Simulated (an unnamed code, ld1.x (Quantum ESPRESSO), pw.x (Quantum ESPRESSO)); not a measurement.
## Equation-of-state test of one RRKJ potential (S (Z = 16))

* Element: S
* Generator: ld1.x (Quantum ESPRESSO) 7.5
* Type: norm-conserving RRKJ (Kleinman–Bylander form)
* Functional: LDA (PW92)
* Relativity: scalar-relativistic
* Frozen core: [Ne]
* Valence charge: 6
* Reference configuration: 3s2 3p4
* Partial waves: 3s (bound): rc 1.45 bohr; 3p (bound): rc 1.35 bohr; 3d channel at -0.05 Ry: rc 1.25 bohr
* Local potential: all-electron potential smoothed inside 1.25 bohr (lloc = -1)
* Core correction: none
* rho0: 0.001

Crystal test: bcc S in pw.x 7.5, no spin, 15³ k-points, Fermi–Dirac smearing 0.01 Ry, cutoffs 85/340 Ry. The reference is all-electron LAPW (unnamed code) with the same functional, mesh and smearing; V0 and B0 come from Birch–Murnaghan fits to the pressures at five volumes. Errors are pseudo minus all-electron; Δ is the rms difference of the E(V) curves that follow from these fits, minima aligned, over ±6 % about the mean V0. Mesh and smearing are coarse, so the numbers serve the comparison and aren't converged zero-temperature values; the lattice is a test structure that the element need not adopt.

All-electron: a0 = 3.088 Å (V0 = 14.72 Å³/atom), B0 = 102.5 GPa.

Question: How far does the potential miss the all-electron equation of state?

Answer: mean pressure error (GPa): -0.57; a0 (Å): 3.082; a0 error (%): -0.18; B0 error (%): +0.6; Δ (meV/atom): 1.8.

```
V (Å³/atom)  P all-electron (GPa)  P pseudo (GPa)
     13.845                  7.09            6.43
     14.210                  3.86            3.25
     14.574                  1.02            0.45
     14.938                 -1.49           -2.01
     15.303                 -3.70           -4.19
```

Question: At the middle volume, how do free energy and pressure move when the wave cutoff is lowered (ecutrho kept at four times it)?

Answer:

```
cutoff (Ry)  shift of F (meV/atom)  shift of P (GPa)
         38                  +66.6             -0.46
         51                  +36.7             -0.45
         68                   +9.6             -0.41
```

Input at the middle volume:

```
&control
  calculation='scf', prefix='x', pseudo_dir='./', outdir='./tmp', tstress=.true., disk_io='low'
/
&system
  ibrav=0, nat=1, ntyp=1, ecutwfc=85, ecutrho=340, nbnd=10,
  occupations='smearing', smearing='fd', degauss=0.01
/
&electrons
  conv_thr=1e-09, mixing_beta=0.4, electron_maxstep=70
/
ATOMIC_SPECIES
S 1.0 S.UPF
CELL_PARAMETERS angstrom
  -1.53876721 1.53876721 1.53876721
  1.53876721 -1.53876721 1.53876721
  1.53876721 1.53876721 -1.53876721
ATOMIC_POSITIONS crystal
S 0.0000 0.0000 0.0000
K_POINTS automatic
15 15 15 0 0 0
```

```bash
pw.x < S.scf.in > S.scf.out
```

Lines of the output:

```
Message from routine setup:
     using ibrav=0 with symmetry is DISCOURAGED, use correct ibrav instead
     lattice parameter (alat)  =       5.0365  a.u.
     unit-cell volume          =      98.3502 (a.u.)^3
     number of electrons       =         6.00
     number of Kohn-Sham states=           10
     kinetic-energy cutoff     =      85.0000  Ry
     charge density cutoff     =     340.0000  Ry
     scf convergence threshold =      1.0E-09
     Exchange-correlation= PW
     number of k points=   120  Fermi-Dirac smearing, width (Ry)=  0.0100
     iteration #  1     ecut=    85.00 Ry     beta= 0.40
     total energy              =     -20.43097654 Ry
     estimated scf accuracy    <       0.00100458 Ry
     iteration #  2     ecut=    85.00 Ry     beta= 0.40
     total energy              =     -20.43096892 Ry
     estimated scf accuracy    <       0.00030405 Ry
     iteration #  3     ecut=    85.00 Ry     beta= 0.40
     total energy              =     -20.43098272 Ry
     estimated scf accuracy    <       0.00000792 Ry
     iteration #  4     ecut=    85.00 Ry     beta= 0.40
     total energy              =     -20.43098335 Ry
     estimated scf accuracy    <          2.6E-09 Ry
     iteration #  5     ecut=    85.00 Ry     beta= 0.40
     the Fermi energy is    10.3899 ev
!    total energy              =     -20.43098337 Ry
     estimated scf accuracy    <          9.2E-10 Ry
     smearing contrib. (-TS)   =      -0.00340003 Ry
     The total energy is F=E-TS. E is the sum of the following terms:
     one-electron contribution =       5.72166519 Ry
     hartree contribution      =       0.82928244 Ry
     xc contribution           =      -4.45115380 Ry
     ewald contribution        =     -22.52737717 Ry
     convergence has been achieved in   5 iterations
          total   stress  (Ry/bohr**3)                   (kbar)     P=        4.53
```

The run at the middle volume (120 k-points, 5 iterations) took about 12 s on one core of a shared host (Neoverse-V2, 48 threads, 185 GiB, load 41).
